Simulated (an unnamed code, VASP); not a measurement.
**InAs3: VASP beside the unnamed code**

```
In As
1.0
    -3.07387    3.07387    3.07387
     3.07387   -3.07387    3.07387
     3.07387    3.07387   -3.07387
In As
1 3
Direct
  0.00000 0.00000 0.00000
  0.00000 0.50000 0.50000
  0.50000 0.00000 0.50000
  0.50000 0.50000 0.00000
```

Alike in both runs: task relaxation of cell and atoms; functional PBE; k mesh 4 × 4 × 4; occupations gaussian, width 0.1 eV; no spin polarisation.

|  | VASP | unnamed code |
| --- | --- | --- |
| version | VASP 6.6.1 | unnamed code |
| potentials or method | VASP PAW PBE potentials, release 64 (In_d, As) | scalar-relativistic, plane waves, PAW |
| plane-wave cutoff (eV) | 600 | 420 |
| valence electrons in the cell | 28 | 58 |

|  | VASP | unnamed code | unnamed code less VASP |
| --- | --- | --- | --- |
| gap on the k mesh at the Fermi level, each at its own relaxed structure (eV) | none | none | - |
| relaxed volume (Å³/atom) | 21.98 | 21.98 | +0.008 |
| relaxed cell length with the largest relative difference (Å) | 4.851 | 4.852 | +0.0006 |
| energy change over the relaxation (meV/atom) | -288 | -290 | -1.5 |

A gap of «none» marks a metal or a gap that the smearing closes. The two sets of potentials don't hold the same shells in valence.

Caveats: the k mesh is coarse (spacing up to 0.36 Å⁻¹), so the values aren't converged; the volume moved by over 15 % (VASP).

How long it took:

- unnamed code: 20 s of wall time on 1 thread of an Intel Xeon at 2.7 GHz, started by `dft run input.yaml --threads 1 --pin off --max-ram 2560MiB --backend cpu --events-out ev --progress --plain --runs-dir out`.

Each time is that of a single run on a shared host, so it is rough. The unnamed code's time covers its whole relaxation, of 5 steps. The unnamed code was a development build. These times show the scale of the cost.
